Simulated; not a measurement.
# 96-atom supercell of fluorite BaF2

Wanted: energy, pressure and frontier levels of the defect-free cell (PBEsol, HSE06 and r²SCAN).

All numbers are computed with an electronic-structure code (PAW, plane waves).

### Step 1. The system as built

96 atoms (64 F, 32 Ba); a = 12.275 Å, b = 12.275 Å, c = 12.275 Å, α = 90.00°, β = 90.00°, γ = 90.00°.

Steps to follow: (2) PBEsol cell relaxation at the single k point (½, ½, ½), on 1 × data-centre GPU with 8 threads; (3) HSE06 single point at the Γ point alone, on 1 × data-centre GPU with 8 threads; (4) r²SCAN single point at the Γ point alone, on 1 × data-centre GPU with 8 threads.

### Step 2. Relaxing cell and atoms with PBEsol

Input file in.yaml:

```yaml
crystal:
  lattice:
    - [12.275395, 0.000000, 0.000000]
    - [0.000000, 12.275395, 0.000000]
    - [0.000000, 0.000000, 12.275395]
  atoms:
    - { symbol: F, position: [0.375000, 0.125000, 0.125000] }
    - { symbol: F, position: [0.375000, 0.125000, 0.625000] }
    - { symbol: F, position: [0.375000, 0.625000, 0.125000] }
    - { symbol: F, position: [0.375000, 0.625000, 0.625000] }
    - { symbol: F, position: [0.875000, 0.125000, 0.125000] }
    - { symbol: F, position: [0.875000, 0.125000, 0.625000] }
    - { symbol: F, position: [0.875000, 0.625000, 0.125000] }
    - { symbol: F, position: [0.875000, 0.625000, 0.625000] }
    - { symbol: F, position: [0.125000, 0.375000, 0.125000] }
    - { symbol: F, position: [0.125000, 0.375000, 0.625000] }
    - { symbol: F, position: [0.125000, 0.875000, 0.125000] }
    - { symbol: F, position: [0.125000, 0.875000, 0.625000] }
    - { symbol: F, position: [0.625000, 0.375000, 0.125000] }
    - { symbol: F, position: [0.625000, 0.375000, 0.625000] }
    - { symbol: F, position: [0.625000, 0.875000, 0.125000] }
    - { symbol: F, position: [0.625000, 0.875000, 0.625000] }
    - { symbol: F, position: [0.125000, 0.125000, 0.375000] }
    - { symbol: F, position: [0.125000, 0.125000, 0.875000] }
    - { symbol: F, position: [0.125000, 0.625000, 0.375000] }
    - { symbol: F, position: [0.125000, 0.625000, 0.875000] }
    - { symbol: F, position: [0.625000, 0.125000, 0.375000] }
    - { symbol: F, position: [0.625000, 0.125000, 0.875000] }
    - { symbol: F, position: [0.625000, 0.625000, 0.375000] }
    - { symbol: F, position: [0.625000, 0.625000, 0.875000] }
    - { symbol: F, position: [0.125000, 0.125000, 0.125000] }
    - { symbol: F, position: [0.125000, 0.125000, 0.625000] }
    - { symbol: F, position: [0.125000, 0.625000, 0.125000] }
    - { symbol: F, position: [0.125000, 0.625000, 0.625000] }
    - { symbol: F, position: [0.625000, 0.125000, 0.125000] }
    - { symbol: F, position: [0.625000, 0.125000, 0.625000] }
    - { symbol: F, position: [0.625000, 0.625000, 0.125000] }
    - { symbol: F, position: [0.625000, 0.625000, 0.625000] }
    - { symbol: F, position: [0.375000, 0.375000, 0.375000] }
    - { symbol: F, position: [0.375000, 0.375000, 0.875000] }
    - { symbol: F, position: [0.375000, 0.875000, 0.375000] }
    - { symbol: F, position: [0.375000, 0.875000, 0.875000] }
    - { symbol: F, position: [0.875000, 0.375000, 0.375000] }
    - { symbol: F, position: [0.875000, 0.375000, 0.875000] }
    - { symbol: F, position: [0.875000, 0.875000, 0.375000] }
    - { symbol: F, position: [0.875000, 0.875000, 0.875000] }
    - { symbol: F, position: [0.375000, 0.375000, 0.125000] }
    - { symbol: F, position: [0.375000, 0.375000, 0.625000] }
    - { symbol: F, position: [0.375000, 0.875000, 0.125000] }
    - { symbol: F, position: [0.375000, 0.875000, 0.625000] }
    - { symbol: F, position: [0.875000, 0.375000, 0.125000] }
    - { symbol: F, position: [0.875000, 0.375000, 0.625000] }
    - { symbol: F, position: [0.875000, 0.875000, 0.125000] }
    - { symbol: F, position: [0.875000, 0.875000, 0.625000] }
    - { symbol: F, position: [0.375000, 0.125000, 0.375000] }
    - { symbol: F, position: [0.375000, 0.125000, 0.875000] }
    - { symbol: F, position: [0.375000, 0.625000, 0.375000] }
    - { symbol: F, position: [0.375000, 0.625000, 0.875000] }
    - { symbol: F, position: [0.875000, 0.125000, 0.375000] }
    - { symbol: F, position: [0.875000, 0.125000, 0.875000] }
    - { symbol: F, position: [0.875000, 0.625000, 0.375000] }
    - { symbol: F, position: [0.875000, 0.625000, 0.875000] }
    - { symbol: F, position: [0.125000, 0.375000, 0.375000] }
    - { symbol: F, position: [0.125000, 0.375000, 0.875000] }
    - { symbol: F, position: [0.125000, 0.875000, 0.375000] }
    - { symbol: F, position: [0.125000, 0.875000, 0.875000] }
    - { symbol: F, position: [0.625000, 0.375000, 0.375000] }
    - { symbol: F, position: [0.625000, 0.375000, 0.875000] }
    - { symbol: F, position: [0.625000, 0.875000, 0.375000] }
    - { symbol: F, position: [0.625000, 0.875000, 0.875000] }
    - { symbol: Ba, position: [0.000000, 0.000000, 0.000000] }
    - { symbol: Ba, position: [0.000000, 0.000000, 0.500000] }
    - { symbol: Ba, position: [0.000000, 0.500000, 0.000000] }
    - { symbol: Ba, position: [0.000000, 0.500000, 0.500000] }
    - { symbol: Ba, position: [0.500000, 0.000000, 0.000000] }
    - { symbol: Ba, position: [0.500000, 0.000000, 0.500000] }
    - { symbol: Ba, position: [0.500000, 0.500000, 0.000000] }
    - { symbol: Ba, position: [0.500000, 0.500000, 0.500000] }
    - { symbol: Ba, position: [0.250000, 0.250000, 0.000000] }
    - { symbol: Ba, position: [0.250000, 0.250000, 0.500000] }
    - { symbol: Ba, position: [0.250000, 0.750000, 0.000000] }
    - { symbol: Ba, position: [0.250000, 0.750000, 0.500000] }
    - { symbol: Ba, position: [0.750000, 0.250000, 0.000000] }
    - { symbol: Ba, position: [0.750000, 0.250000, 0.500000] }
    - { symbol: Ba, position: [0.750000, 0.750000, 0.000000] }
    - { symbol: Ba, position: [0.750000, 0.750000, 0.500000] }
    - { symbol: Ba, position: [0.250000, 0.000000, 0.250000] }
    - { symbol: Ba, position: [0.250000, 0.000000, 0.750000] }
    - { symbol: Ba, position: [0.250000, 0.500000, 0.250000] }
    - { symbol: Ba, position: [0.250000, 0.500000, 0.750000] }
    - { symbol: Ba, position: [0.750000, 0.000000, 0.250000] }
    - { symbol: Ba, position: [0.750000, 0.000000, 0.750000] }
    - { symbol: Ba, position: [0.750000, 0.500000, 0.250000] }
    - { symbol: Ba, position: [0.750000, 0.500000, 0.750000] }
    - { symbol: Ba, position: [0.000000, 0.250000, 0.250000] }
    - { symbol: Ba, position: [0.000000, 0.250000, 0.750000] }
    - { symbol: Ba, position: [0.000000, 0.750000, 0.250000] }
    - { symbol: Ba, position: [0.000000, 0.750000, 0.750000] }
    - { symbol: Ba, position: [0.500000, 0.250000, 0.250000] }
    - { symbol: Ba, position: [0.500000, 0.250000, 0.750000] }
    - { symbol: Ba, position: [0.500000, 0.750000, 0.250000] }
    - { symbol: Ba, position: [0.500000, 0.750000, 0.750000] }
kpoints:
  mp_grid: { grid: [1, 1, 1], shift: [0.5, 0.5, 0.5] }
hamiltonian:
  xc: pbesol
scf:
  occupations: { method: fermi_dirac, width: 0.01 }
relax:
  f_tol: 0.03
  max_steps: 80
  escape_saddle: false
  adjacent_minimum: "off"
  cell: { fix: [shape] }
output:
  forces: true
  eigenvalues: true
  populations: true
```

Only the run's report was kept, not its log:

| item | value |
| --- | --- |
| plane waves | 36137 |
| k points | 1 |
| bands | 480 |
| electrons | 768 |
| SCF iterations of the last step | 3 |
| free energy (eV) | -239027.8400 |
| E at zero smearing (eV) | -239027.8400 |
| Fermi energy (eV) | 7.127 |
| largest force (eV/Å) | 0.000 on atom 1 |
| pressure (GPa) | -0.01 |

Wall time 3.7 s (1 × data-centre GPU with 8 threads, shared host); peak host memory 2.2 GiB.

The walk (solves on a freshly chosen basis count as rows, and their energies jump a little):

| accepted step | energy change (eV) | largest force component (eV/Å) | SCF cycles | pressure (GPa) |
| --- | --- | --- | --- | --- |
| 1 | 0.000 | 0.000 | 7 | -0.01 |
| 2 | 0.000 | 0.000 | 3 | -0.01 |

|  | before | after | change |
| --- | --- | --- | --- |
| a (Å) | 12.275 | 12.275 | +0.00 % |
| b (Å) | 12.275 | 12.275 | +0.00 % |
| c (Å) | 12.275 | 12.275 | +0.00 % |
| volume (Å³/atom) | 19.268 | 19.268 | +0.00 % |

Bond lengths by pair after relaxation (within a distance cut, which drops stretched bonds):

| pair | count | mean (Å) | spread (Å) | least | most |
| --- | --- | --- | --- | --- | --- |
| Ba–F | 256 | 2.658 | 0.000 | 2.658 | 2.658 |

Top filled level 3.160 eV, lowest empty level 11.094 eV: 7.93 eV apart at the single k point (½, ½, ½).

### Step 3. HSE06 single point

Changes to in.yaml since step 2:

```diff
@@ -103,13 +103,7 @@
 kpoints:
-  mp_grid: { grid: [1, 1, 1], shift: [0.5, 0.5, 0.5] }
+  mp_grid: { grid: [1, 1, 1] }
 hamiltonian:
-  xc: pbesol
+  xc: hse06
 scf:
   occupations: { method: fermi_dirac, width: 0.01 }
-relax:
-  f_tol: 0.03
-  max_steps: 80
-  escape_saddle: false
-  adjacent_minimum: "off"
-  cell: { fix: [shape] }
 output:
@@ -118 +112,2 @@
   populations: true
+  eigenstates: { kpoints: [[0, 0, 0]], e_range: [-6.0, 6.0], localisation: true }
```

From the report of the run (the log itself wasn't saved):

| item | value |
| --- | --- |
| plane waves | 36137 |
| k points | 1 |
| bands | 480 |
| electrons | 768 |
| SCF iterations | 16 |
| outer exchange loops | 2 |
| free energy (eV) | -242462.1972 |
| E at zero smearing (eV) | -242462.1972 |
| Fermi energy (eV) | 6.333 |
| largest force (eV/Å) | 0.000 on atom 1 |

It took 63 s on 1 × data-centre GPU with 8 threads, shared host; peak host memory 6.6 GiB.

Top filled level 1.875 eV, lowest empty level 10.767 eV: 8.89 eV apart at the Γ point alone.

The states next to the gap (eigenstates.tsv), from the top filled level:

| level (eV) | spin | filling | atoms sharing it | main element | its share | largest atom |
| --- | --- | --- | --- | --- | --- | --- |
| 0.00 | both | 2.00 | 49.3 | F | 0.94 | – |
| 0.00 | both | 2.00 | 49.9 | F | 0.94 | – |
| 0.00 | both | 2.00 | 50.4 | F | 0.94 | – |
| 0.00 | both | 2.00 | 51.2 | F | 0.94 | – |
| 0.00 | both | 2.00 | 54.5 | F | 0.94 | – |
| 0.00 | both | 2.00 | 57.3 | F | 0.94 | – |
| 0.00 | both | 2.00 | 57.4 | F | 0.94 | – |
| 0.00 | both | 2.00 | 59.4 | F | 0.94 | – |

The forces are under 0.005 eV/Å at this level too; no stress was asked, so this says nothing of the cell.

### Step 4. r²SCAN on the same atoms

Changes to in.yaml since step 3:

```diff
@@ -105,3 +105,3 @@
 hamiltonian:
-  xc: hse06
+  xc: r2scan
 scf:
```

Only the run's report was kept, not its log:

| item | value |
| --- | --- |
| plane waves | 46897 |
| k points | 1 |
| bands | 480 |
| electrons | 768 |
| SCF iterations | 7 |
| free energy (eV) | -242902.7901 |
| E at zero smearing (eV) | -242902.7901 |
| Fermi energy (eV) | 6.674 |
| largest force (eV/Å) | 0.000 on atom 1 |

It took 6.5 s on 1 × data-centre GPU with 8 threads, shared host; peak host memory 4.2 GiB.

Top filled level 2.897 eV, lowest empty level 10.426 eV: 7.53 eV apart at the Γ point alone.

The states next to the gap (eigenstates.tsv), from the top filled level:

| level (eV) | spin | filling | atoms sharing it | main element | its share | largest atom |
| --- | --- | --- | --- | --- | --- | --- |
| 0.00 | both | 2.00 | 46.2 | F | 0.94 | – |
| 0.00 | both | 2.00 | 48.1 | F | 0.94 | – |
| 0.00 | both | 2.00 | 48.3 | F | 0.94 | – |
| 0.00 | both | 2.00 | 49.0 | F | 0.94 | – |
| 0.00 | both | 2.00 | 50.0 | F | 0.94 | – |
| 0.00 | both | 2.00 | 51.8 | F | 0.94 | – |
| 0.00 | both | 2.00 | 53.6 | F | 0.94 | – |
| 0.00 | both | 2.00 | 57.3 | F | 0.94 | – |

The forces are under 0.005 eV/Å at this level too; no stress was asked, so this says nothing of the cell.

### Step 5. Outcome

```
             level         time   k points  top filled to lowest empty (eV)  energy (eV/atom)  pressure (GPa)
PBEsol, relaxation  3.7 s (GPU)  (½, ½, ½)                             7.93        -2489.8733           -0.01
             HSE06   63 s (GPU)          Γ                             8.89        -2525.6479               -
            r²SCAN  6.5 s (GPU)          Γ                             7.53        -2530.2374               -
```

| quantity | value |
| --- | --- |
| relaxation | 2 recorded steps, 0.00 eV gained |
| largest shift | 0.00 Å |
| relaxed cell | a = 12.275 Å, b = 12.275 Å, c = 12.275 Å, α = 90.00°, β = 90.00°, γ = 90.00° |

**In words.** The atoms kept their fractional positions, and energy and volume hardly changed. At the same k points, r²SCAN gives a spacing 1.36 eV smaller than the 8.89 eV of HSE06. Rows on different k points differ by sampling as well as by level. The HSE06 single point took about 9.7 times as long as the r²SCAN one on the same kind of device. With one k point the spacing samples only the states that fold onto it, so it can exceed the gap over the zone.
